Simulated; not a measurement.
## Structure search for Sn2TeS3

Method: DFT PBE, scalar-relativistic, plane waves, PAW. All cells share a 420 eV cutoff and Γ-centred k meshes spaced at most about 0.3 Å⁻¹ (about 0.25 or finer for metals, 2π included). No spin polarisation.

The zero of energy is the elements' standard structures at the same level; no fitted shifts are applied. The references include grey tin.

These are static total energies at zero pressure. Only the structures computed here compete, so a lower one can exist. For metals, differences of a few meV/atom aren't resolved. Spin–orbit coupling, which can matter for Te, is left out. The zero gap of P6/mmm, P4/mmm, P-3m1 at 29.5 Å³/atom may come from the functional, which often closes small gaps. The reference forms of S and Te are held partly by dispersion forces, which this level lacks.

Invented guesses were relaxed alike, and ends that match in structure were merged. ΔE counts from the first row. Coordination counts S or Te atoms around Sn (for each partner element, those within 1.25 times its shortest distance or 1.15 times the sum of covalent radii, where it is the nearest in units of that sum or under 1.3; the shortest distance is added where it exceeds 1.18 times the sum of covalent radii). The ends were matched against large subsets of the Crystallography Open Database and the Materials Project, so a missing match doesn't prove that a structure is unreported.

```
#            reached from  type and space group  atoms  Å³/atom     coordination  ΔE (meV/atom)  gap on mesh (eV)  in databases
1     Zr3HC2 type (P-3m1)       P-3m1 (No. 164)      6     24.2  Sn 6 from 2.9 Å              0              0.00      no match
2    Zr2Al3Ni type (R-3m)        R-3m (No. 166)      6     29.5             Sn 4            113              0.00      no match
3  GdSi2Rh3 type (P6/mmm)      P6/mmm (No. 191)      6     25.3             Sn 6            172              0.00      no match
4  Pr3MgAl2 type (P4/mmm)      P4/mmm (No. 123)      6     21.9  Sn 9 from 3.0 Å            176              0.00      no match
5    CsCu3O2 type (P-3m1)       P-3m1 (No. 164)      6     29.5             Sn 6            198              0.00      no match
6    Zr2AlFe3 type (R-3m)        R-3m (No. 166)      6     26.3  Sn 3 from 3.3 Å            278              0.00      no match
```

The lowest: Space group P-3m1 (No. 164), trigonal, a = 4.324 Å, c = 8.968 Å. Sn has 6 S at 2.91–2.94 Å; around Te lie 6 S at 2.88 Å; S on a site of symmetry -3m has 6 Sn at 2.94 Å; around S on a site of symmetry 3m lie 3 Te at 2.88 Å and 3 Sn at 2.91 Å. Its energy over the elements is −0.10 eV/atom. A negative formation energy is needed for stability but isn't enough: competing phases decide. An observed structure of this formula, if there is one, may be missing.

```cif
data_structure
_symmetry_space_group_name_H-M 'P 1'
_symmetry_Int_Tables_number 1
_cell_length_a 4.3245
_cell_length_b 4.3245
_cell_length_c 8.9681
_cell_angle_alpha 90.000
_cell_angle_beta 90.000
_cell_angle_gamma 120.000
_cell_volume 145.24
loop_
_atom_site_label
_atom_site_type_symbol
_atom_site_fract_x
_atom_site_fract_y
_atom_site_fract_z
_atom_site_occupancy
Sn1 Sn 0.33333 0.66667 0.67349 1
Sn2 Sn 0.66667 0.33333 0.32651 1
Te1 Te 0.00000 0.00000 0.00000 1
S1 S 0.00000 0.00000 0.50000 1
S2 S 0.33333 0.66667 0.16087 1
S3 S 0.66667 0.33333 0.83913 1
```

The second: Space group R-3m (No. 166), trigonal, a = 7.485 Å, c = 10.955 Å. Sn has 3 S at 2.67 Å and 1 Te at 3.39 Å; around Te lie 6 S at 2.83 Å and 2 Sn at 3.39 Å; S is surrounded by 2 Sn at 2.67 Å and 2 Te at 2.83 Å. Counting S or Te atoms around Sn, the first has Sn 6 from 2.9 Å and the second has Sn 4. Cells relaxed within their symmetry can be saddle points. Some structure types and database cells were kept out of the candidates from the start, so a known form may be missing.
